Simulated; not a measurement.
## ¹⁷O nuclear quadrupole resonance in Cs2SnH6O12

Cell: a diffraction structure from the COD whose atoms were relaxed with PBE, the cell held.

Space group P-3 (No. 147); a = 7.5575, c = 5.1050 Å, γ = 120.00°.

```csv
site,Wyckoff,site symmetry,x,y,z
Cs,2d,3..,0.6667,0.3333,0.6118
Sn,1b,-3..,0.0000,0.0000,0.5000
H,6g,1,0.2978,0.0270,0.9995
O10,6g,1,0.2635,0.1881,0.2705
O16,6g,1,0.3628,0.0754,0.1785
```

One atom of each set is listed.

Method: Kohn–Sham DFT, r2SCAN, plane waves and PAW, scalar-relativistic, 500 eV cutoff, Γ-centred 5×5×6 k-points, Fermi–Dirac smearing 0.05 eV.

¹⁷O: I = 5/2, Q = -25.58 mb (year-2017 value). Static lattice, zero field.

**Question.** Predict the zero-field ¹⁷O lines of each site.

**Answer.** For I = 5/2 and η = 0 the lines are 3|C_Q|/20 and twice that; η pulls their ratio below 2. At large η the states mix, and weaker lines appear at sums of the main ones; lines under 5 % of the strongest are left out.

```
site  atoms  V_zz (10²¹ V/m²)  C_Q (MHz)     η  line frequencies (MHz)
 O10      6              28.7      -17.7  0.42              3.14, 5.15
 O16      6              28.1      -17.4  0.70        3.74, 4.84, 8.58
```

The structure holds O–O bonds (1.47 Å). At O10 V_zz points along the shorter of its two bonds, to O (within 4°). At O16 V_zz points along the longer of its two bonds, to O (within 8°).

The largest force is 0.4 eV/Å, so the atoms aren't at the calculated equilibrium and relaxing them would move these values. Without spin–orbit coupling (the program notes it for Sn) the gradients can shift by some per cent, and by up to a factor of two, as the program warns. The entry's hydrogen positions were far off; the other atoms hardly move on relaxation.

The run behind this (21 atoms in its input) took 80 s of wall time on one thread of Arm Neoverse V2. Command: `dft run input.yaml --threads 1 --pin off --max-ram 3072MiB --backend cpu --events-out ev --progress --plain --runs-dir out`. The host was shared with other jobs. The program was a development build.
